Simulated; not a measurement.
Level of theory: DFT PBE, scalar-relativistic, plane waves, PAW. Settings: cutoff 420 eV, Γ-centred meshes spaced at most about 0.3 Å⁻¹, and about 0.25 Å⁻¹ or finer for metals (2π included), Gaussian smearing. No spin polarisation.

Each guess is relaxed in cell and atoms at zero pressure, on a coarse mesh first where it starts far from rest and then on a converged one. The steps can't lower the symmetry of the start, but it can rise. Energies are static (0 K, no zero-point motion).

Two unrelaxed guesses for SbTe₂O₃:

A.

```xyz
6
Lattice="6.2798 0.0000 0.0000 -3.1399 5.4385 0.0000 0.0000 0.0000 3.3984" Properties=species:S:1:pos:R:3 pbc="T T T"
Sb    0.0000    0.0000    0.0000
Te    0.0000    3.6257    0.0000
Te    3.1399    1.8128    0.0000
O     3.1399    0.0000    1.6992
O     1.5699    2.7192    1.6992
O    -1.5699    2.7192    1.6992
```

B.

```xyz
6
Lattice="4.3244 0.0000 0.0000 0.0000 4.3244 0.0000 0.0000 0.0000 6.5832" Properties=species:S:1:pos:R:3 pbc="T T T"
Sb    0.0000    0.0000    4.4793
Te    2.1622    0.0000    5.4479
Te    0.0000    2.1622    5.4479
O     2.1622    0.0000    1.2984
O     0.0000    2.1622    1.2984
O     2.1622    2.1622    3.7159
```

Question: Which guess leads to the lower structure, and by how much?

Answer: B ends lower, by 0.32 eV/atom. A: P6/mmm at 19.3 Å³/atom → P6/mmm at 16.1 Å³/atom; B: P4mm at 20.5 Å³/atom → P4mm at 18.9 Å³/atom. The shortest distance is 2.37 Å (Te–O) in the end of A and 1.99 Å (Te–O) in the end of B. End of A. Conventional cell: a = 5.760 Å, c = 3.367 Å. Around Sb lie 6 Te at 3.33 Å, 12 O at 3.34 Å and 2 Sb at 3.37 Å; Te is surrounded by 6 O at 2.37 Å, 3 Sb at 3.33 Å and 5 Te at 3.33–3.37 Å; O is surrounded by 4 Te at 2.37 Å, 4 O at 2.88 Å and 4 Sb at 3.34 Å. End of B. Conventional cell: a = 4.662 Å, c = 5.229 Å. Sb is surrounded by 4 O at 2.38 Å; Te has 1 O at 1.99 Å and 2 O at 2.33 Å; O on a site of symmetry 2mm is surrounded by 1 Te at 1.99 Å and 2 Sb at 2.38 Å; 1 more site not described.

Ends held by symmetry can be saddle points. Weakly bound directions are ill-defined at this level, which has no dispersion term (P4mm), and this can change margins and order among such cells. Spin–orbit coupling, which can matter for Sb and Te, is left out. In P4mm, P6/mmm an odd number of electrons in the primitive cell allows no gap without spin; a larger cell or a magnetic state could open one.
